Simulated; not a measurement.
The calculation used DFT PBE, scalar-relativistic, plane waves, PAW. Several structures of Mg5SnN2 were relaxed, and the powder pattern of one of them was computed from 10° to 70° in 2θ (λ = 1.5406 Å; lines under 1 % are left out).

Cu Kα1 powder pattern (kinematic, no thermal factors).
| 2θ (°) | relative intensity |
| --- | --- |
| 17.90 | 51 |
| 21.17 | 32 |
| 23.01 | 48 |
| 25.43 | 9 |
| 26.98 | 36 |
| 27.00 | 100 |
| 27.85 | 51 |
| 31.27 | 25 |
| 33.32 | 49 |
| 34.55 | 97 |
| 34.56 | 82 |
| 36.25 | 8 |
| 37.42 | 31 |
| 38.07 | 62 |
| 42.35 | 9 |
| 43.10 | 42 |
| 43.38 | 29 |
| 44.11 | 6 |
| 44.80 | 39 |
| 45.77 | 5 |
| 47.02 | 8 |
| 50.05 | 18 |
| 50.71 | 3 |
| 50.94 | 11 |
| 51.59 | 11 |
| 51.60 | 31 |
| 52.23 | 23 |
| 53.08 | 16 |
| 53.11 | 3 |
| 54.21 | 10 |
| 55.63 | 10 |
| 55.66 | 5 |
| 56.98 | 4 |
| 57.55 | 4 |
| 57.78 | 2 |
| 57.80 | 8 |
| 58.37 | 17 |
| 59.76 | 7 |
| 60.19 | 8 |
| 60.23 | 10 |
| 62.12 | 5 |
| 63.92 | 25 |
| 64.14 | 32 |
| 64.68 | 3 |
| 65.24 | 3 |
| 65.97 | 2 |
| 66.41 | 15 |
| 66.87 | 1 |
| 67.62 | 2 |
| 69.43 | 4 |
| 69.86 | 3 |
| 69.97 | 18 |

Question: Which structure gives it?
A.

```
Mg Sn N
1.0
     3.49965    0.00000    0.00000
     0.00000    4.19396    0.00000
     0.00000    0.00000    9.90475
Mg Sn N
5 1 2
Direct
  0.00000 0.00000 0.32163
  0.00000 0.50000 0.78768
  0.50000 0.50000 0.46466
  0.50000 0.00000 0.64469
  0.50000 0.00000 0.98115
  0.00000 0.50000 0.10847
  0.50000 0.50000 0.67736
  0.50000 0.00000 0.43238
```

B.

```
Mg Sn N
1.0
     3.43478    0.00000    0.00000
    -1.71739    2.97461    0.00000
     0.00000    0.00000   13.84584
Mg Sn N
5 1 2
Cartesian
  0.0000 1.9831 2.8588
  1.7174 0.9915 11.8037
  0.0000 0.0000 4.9734
  0.0000 0.0000 9.1713
  0.0000 1.9831 7.1608
  0.0000 0.0000 0.5212
  0.0000 1.9831 4.9877
  1.7174 0.9915 8.1373
```

C.

```
Mg Sn N
1.0
     4.23373    0.00000    0.00000
     0.00000    4.23373    0.00000
     0.00000    0.00000    8.32439
Mg Sn N
5 1 2
Direct
  0.00000 0.50000 0.27227
  0.50000 0.00000 0.27227
  0.00000 0.50000 0.72773
  0.50000 0.00000 0.72773
  0.50000 0.50000 0.00000
  0.00000 0.00000 0.00000
  0.50000 0.50000 0.26408
  0.50000 0.50000 0.73592
```

D.

```
Mg Sn N
1.0
    -2.13505    2.13505    7.42885
     2.13505   -2.13505    7.42885
     2.13505    2.13505   -7.42885
Mg Sn N
5 1 2
Direct
  0.64172 0.14172 0.50000
  0.14172 0.64172 0.50000
  0.35828 0.85828 0.50000
  0.85828 0.35828 0.50000
  0.50000 0.50000 0.00000
  0.00000 0.00000 0.00000
  0.65508 0.65508 0.00000
  0.34492 0.34492 0.00000
```

Answer: A. Its strongest line, at 2θ = 27.00°, has d = λ/(2 sin θ) = 3.300 Å and is the (1 0 1) reflection of the conventional Pmm2 cell with a = 3.500 Å, b = 4.194 Å, c = 9.905 Å. The others have their strongest lines at 35.9° (B); 10.6° (C); 11.9° (D).

The cells needn't be stable.
